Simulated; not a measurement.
## BiS (NiAs-type structure)

Method: PBE, scalar-relativistic; no spin polarisation; PAW, 420 eV, 10×10×6 k-mesh, Gaussian smearing of 0.05 eV; PAW files: the program's generated set soft_2.

```yaml
crystal:
  lattice:
    - [4.25315, 0.00000, 0.00000]
    - [-2.12658, 3.68334, 0.00000]
    - [0.00000, 0.00000, 6.93770]
  atoms:
    - { symbol: Bi, position: [0.00000, 0.00000, 0.00000] }
    - { symbol: Bi, position: [0.00000, 0.00000, 0.50000] }
    - { symbol: S, position: [0.33333, 0.66667, 0.25000] }
    - { symbol: S, position: [0.66667, 0.33333, 0.75000] }
```

The cell came from substitution into a structure type; no database entry of this phase was matched, which doesn't show that none exists.

The geometry was relaxed with PBE to a residual pressure of 0.0 GPa and stays fixed; the gap of the first row includes a band path, the others are on their meshes. A negative pressure means that the level wants a smaller cell.

```tsv
level	k-mesh	gap (eV)	P (GPa)	rough cost (core-min)
PBE	10×10×6	metal	0.0	–
LDA	10×10×6	metal	-4.2	0.13
PBEsol	10×10×6	metal	-2.8	0.13
PBE with spin–orbit coupling	10×10×6	metal	1.2	1.1
```

(1) Give the gap and the pressure for r²SCAN (10×10×6, 500 eV).

Answer:

(1) Gap zero (metallic), pressure -1.0 GPa; cost about 23 core-seconds.

**Reading the ladder.**

The pressures rise from LDA over PBEsol to PBE. The gradient terms favour an uneven density and so weaken the binding; PBEsol's are smaller than PBE's, and LDA has none.

Pressures are a third of the stress tensor's trace; costs are rough, on shared cores (Arm Neoverse V2).
